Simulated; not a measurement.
Cu Kα1 powder pattern (kinematic, no thermal factors).
2θ (°) (relative intensity): 17.92 (2), 19.11 (14), 25.44 (21), 26.31 (100), 32.02 (4), 36.29 (39), 38.78 (16), 41.33 (6), 45.38 (44), 46.96 (9), 52.26 (13), 54.16 (23), 56.16 (2), 59.00 (4), 59.44 (9), 62.91 (8), 66.95 (12), 71.67 (11), 71.95 (1), 72.87 (5), 74.85 (9), 77.05 (4), 83.08 (7), 83.22 (2), 86.13 (3), 88.27 (6), 88.80 (1), 89.79 (6)

The pattern is computed from a structure relaxed with DFT PBE, scalar-relativistic, plane waves, PAW. No spin polarisation. Its elements are Cl, Pd, Rb.

Q: Give the structure.

A: RbPdCl2.
Space group P4/mmm (No. 123). a = 4.947 Å, b = 4.947 Å, c = 4.640 Å, α = 90.00°, β = 90.00°, γ = 90.00°
```json
{"atom": "Rb", "site": "1d", "symmetry": "4/mmm", "x": "0.5000", "y": "0.5000", "z": "0.5000"}
{"atom": "Pd", "site": "1a", "symmetry": "4/mmm", "x": "0.0000", "y": "0.0000", "z": "0.0000"}
{"atom": "Cl", "site": "2f", "symmetry": "mmm.", "x": "0.5000", "y": "0.0000", "z": "0.0000"}
```

A pattern alone doesn't exclude other cells with like lines; this is the one computed.

The structure comes from a generated guess; another structure or a mixture of phases may lie lower.

Wall-clock times with 4 atoms in the input, where recorded: PBE single point, 83 s; PBE cell relaxation, 85 s. They ran on one thread of Arm Neoverse V2. The times give a sense of scale, and aren't a controlled comparison. The hosts were shared, and the program was a development build.
